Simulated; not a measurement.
Computed with an electronic-structure code (plane waves, PAW, 420 eV cutoff): PBE, scalar-relativistic, no spin polarisation, Γ-centred 8×8×6 mesh, 0.05 eV Gaussian smearing. The datasets are the program's generated set soft_2.

The calculation on XSe, where X is one element, gave:

```yaml
Space_group: P4/nmm (No. 129)
Conventional_cell: a = 5.562 Å, b = 5.562 Å, c = 3.938 Å, α = 90.00°, β = 90.00°, γ = 90.00°
Volume: 30.45 Å³/atom
Band_gap: zero (metallic)
Density_of_states_at_the_Fermi_level: 1.1 states/(eV·atom)
Bader_charges: X 1.38; Se -1.38 e
Formation_energy_from_the_elements_0_K_uncorrected: -1.28 eV/atom
```

Sites: X on 2c, Se on 2a.

Question: Which element is X?
A. Sr
B. Nb
C. Y
D. Zr

Answer: C. X is Y, so the compound is YSe.

The start was a prototype's sites filled with these elements. The Crystallography Open Database lists the compound in space group Fm-3m (rock salt), so this is a trial structure.

Wall time of the runs with 4 atoms in the input, where recorded: PBE fixed-volume relaxation (7 runs), 23 to 36 s each; PBE single point, 42 s. They ran on 2 threads of Arm Neoverse V2. This isn't a like-for-like benchmark. The hosts were shared with other jobs. The program was a development build.
